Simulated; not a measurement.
# Lattice vibrations of MgTi$_{2}$N$_{2}$ at Γ

Theory: DFT PBE, scalar-relativistic, plane waves, PAW. Settings: 420 eV plane-wave cutoff, Γ-centred 14×14×14 mesh, Gaussian smearing of 0.10 eV. No spin polarisation. Phonons by linear response, acoustic sum rule imposed.

The cell, relaxed at this level:
```
CELL_PARAMETERS angstrom
-1.49652 1.49652 6.53622
1.49652 -1.49652 6.53622
1.49652 1.49652 -6.53622
ATOMIC_POSITIONS crystal
Mg 0.50000 0.50000 0.00000
Ti 0.17489 0.17489 0.00000
Ti 0.82511 0.82511 0.00000
N 0.66636 0.66636 0.00000
N 0.33364 0.33364 0.00000
```

It was reached by relaxing an invented guess, and it needn't be the stable form of this composition. In a metal, frequencies depend on the k mesh and the smearing, soft modes most.

**Question.** Is this structure stable against zone-centre distortions?

**Answer.** Yes, at Γ: no optical mode is imaginary. Strains and other wave vectors aren't tested by this run.

**Question.** List the optical modes at Γ (i marks imaginary ones).

**Answer.**
| frequency (cm⁻¹) | degeneracy |
| --- | --- |
| 182 | 2 |
| 223 | 2 |
| 275 | 1 |
| 317 | 1 |
| 459 | 1 |
| 465 | 1 |
| 490 | 2 |
| 528 | 2 |

Run time: the PBE phonon run behind this took 3.1 min on 3 threads of Intel Xeon 6975P-C (Granite Rapids), with a peak memory of 2.5 GiB. Command: `dft run input.yaml --threads 3 --pin off --max-ram 7680MiB --backend cpu --events-out ev --progress --plain --runs-dir out`. The host was shared, and the program was a development build.
